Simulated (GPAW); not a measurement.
# CoP in GPAW: convergence with smearing width (eV)

Input of the first run (smearing width (eV) 0.5); the others differ in this setting and in those tied to it:

File run.py:

```python
from ase import Atoms
from ase.dft.bandgap import bandgap
from ase.io import write
from ase.units import GPa
from gpaw import GPAW, PW

atoms = Atoms(['Co', 'P'],
              cell=[[0.0, 2.31079, 2.31079],
                    [2.31079, 0.0, 2.31079],
                    [2.31079, 2.31079, 0.0]],
              scaled_positions=[[0.5, 0.5, 0.5],
                                [0.0, 0.0, 0.0]],
              pbc=True)
atoms.set_initial_magnetic_moments([2.0, 0.0])

calc = GPAW(mode=PW(600),
            xc='LDA',
            kpts={'size': (8, 8, 8), 'gamma': True},
            occupations={'name': 'fermi-dirac', 'width': 0.5},
            nbands=17,
            convergence={'density': 1e-05, 'energy': 1e-05},
            maxiter=100,
            txt='gpaw.txt')
atoms.calc = calc
energy = atoms.get_potential_energy()
forces = atoms.get_forces()
stress = atoms.get_stress()
calc.write('gs.gpw')
write('result.traj', atoms)
print(f'Energy: {energy:.6f} eV')
print('Forces (eV/A):')
print(forces.round(4))
print('Stress (GPa):', (stress / GPa).round(3))
print('Moments:', calc.get_magnetic_moments().round(3))
print('Fermi level:', round(calc.get_fermi_level(), 4), 'eV')
print(f'Gap: {bandgap(calc)[0]:.4f} eV, direct: {bandgap(calc, direct=True)[0]:.4f} eV')
```

Potentials or basis: the program's PAW data sets (release 1.2.1) made for this functional, pw.

Command:

```bash
$ OMP_NUM_THREADS=1 python run.py
```

The cell was built by a generator and needn't be a form met in nature.

Hardware: 1 thread of Arm Neoverse V1, on a shared host.

Question: The values tried are 0.5, 0.3, 0.2, 0.15, 0.1, 0.05, 0.025, 0.01, loosest first. From which on does the energy stay within 1 meV/atom of the tightest run that finished?

Answer: From 0.05 on.

| smearing width (eV) | energy less the tightest run, at zero smearing (meV/atom) | pressure (GPa) | largest site moment (μB) | SCF cycles | CPU time (s) | peak memory (GiB) |
| --- | --- | --- | --- | --- | --- | --- |
| 0.5 | -22.10 | -3.09 | 0.00 | 13 | 20 | 0.15 |
| 0.3 | -1.92 | -7.55 | 0.00 | 14 | 21 | 0.15 |
| 0.2 | -0.53 | -9.34 | 0.00 | 14 | 21 | 0.15 |
| 0.15 | -1.07 | -10.03 | 0.00 | 14 | 21 | 0.15 |
| 0.1 | -1.73 | -10.52 | 0.00 | 13 | 20 | 0.15 |
| 0.05 | -0.93 | -10.78 | 0.00 | 14 | 22 | 0.15 |
| 0.025 | -0.14 | -10.83 | 0.08 | 15 | 23 | 0.15 |
| 0.01 | 0.00 | -10.74 | 0.16 | 20 | 31 | 0.15 |

Against the tightest run, the pressure stays within 0.1 GPa from 0.05 on. Not settled before the last step: the largest site moment (to 0.02 μB). Narrower smearing needs a denser k mesh, so at a fixed mesh the narrowest width isn't the most accurate. The tightest run that finished is the yardstick and may itself not be fully converged.
